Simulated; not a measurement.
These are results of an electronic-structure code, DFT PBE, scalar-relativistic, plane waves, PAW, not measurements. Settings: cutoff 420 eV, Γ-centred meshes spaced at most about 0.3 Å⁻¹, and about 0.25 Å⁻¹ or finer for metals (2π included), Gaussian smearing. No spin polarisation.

Temperature and zero-point effects are left out.

Problem. Order these relaxed structures of Tl2Te2S by energy, lowest first, with the energy over the lowest of them.
A.

```xyz
5
Lattice="2.0529 1.1852 10.2355 -2.0529 1.1852 10.2355 0.0000 -2.3705 10.2355" Properties=species:S:1:pos:R:3 pbc="T T T"
Tl    0.0000    0.0000   11.9615
Tl    0.0000    0.0000   18.7449
Te    0.0000    0.0000   24.5215
Te    0.0000    0.0000    6.1849
S     0.0000    0.0000    0.0000
```

B.

```xyz
5
Lattice="4.7642 0.0000 0.0000 -2.3821 4.1259 0.0000 0.0000 0.0000 10.2325" Properties=species:S:1:pos:R:3 pbc="T T T"
Tl    0.0000    2.7506    1.4161
Tl    2.3821    1.3753    8.8163
Te    0.0000    2.7506    5.5828
Te    2.3821    1.3753    4.6497
S     0.0000    0.0000    0.0000
```

C.

```xyz
5
Lattice="4.7665 -2.9236 0.0000 4.7665 2.9236 0.0000 -2.7967 0.0000 7.3716" Properties=species:S:1:pos:R:3 pbc="T T T"
Tl    5.3731    0.0000    7.0205
Tl    5.1207    0.0000    2.8974
Te    2.5753    0.0000    5.4842
Te   -1.4320    0.0000    5.0121
S     8.4560    0.0000    2.6146
```

D.

```xyz
10
Lattice="4.7290 0.0000 0.0000 -2.3645 4.0954 0.0000 0.0000 0.0000 18.5058" Properties=species:S:1:pos:R:3 pbc="T T T"
Tl    0.0000    0.0000   12.2617
Tl    0.0000    0.0000    6.2440
Tl    0.0000    0.0000    3.0089
Tl    0.0000    0.0000   15.4969
Te    2.3645    1.3651    0.4804
Te    0.0000    2.7303   18.0254
Te    0.0000    2.7303    9.7333
Te    2.3645    1.3651    8.7725
S     2.3645    1.3651   13.8793
S     0.0000    2.7303    4.6264
```

Solution. C (0 meV/atom), B (41 meV/atom), D (61 meV/atom), A (80 meV/atom). Forms: C Cm; B P-3m1; D P6_3/mmc; A R-3m. Counting Te or Tl atoms around S (for each partner element, those within 1.25 times its shortest distance or 1.15 times the sum of covalent radii, where it is the nearest in units of that sum or under 1.3; a plus sign parts groups by distance over the sum of covalent radii; the shortest distance is added where it exceeds 1.18 times the sum of covalent radii): C has S 1+4; B has S 6 from 3.1 Å; D has S 6 from 3.2 Å; A has S 6. B holds Te–Te nets (shortest 2.90 Å); D holds Te–Te nets (shortest 2.89 Å) (bonds between like non-metal atoms; other contacts aren't counted). All come from invented guesses. The lowest form computed isn't among them: it has space group P1 (No. 1), 40.0 Å³/atom and lies 20 meV/atom below the best shown.

For metals, differences of a few meV/atom aren't resolved. Weakly bound directions are ill-defined at this level, which has no dispersion term (P-3m1), and this can change margins and order among such cells. These runs have no spin–orbit coupling, which can matter for Te and Tl. Cells relaxed within their symmetry can be saddle points. Some structure types and database cells were kept out of the candidates from the start, so a known form may be missing.
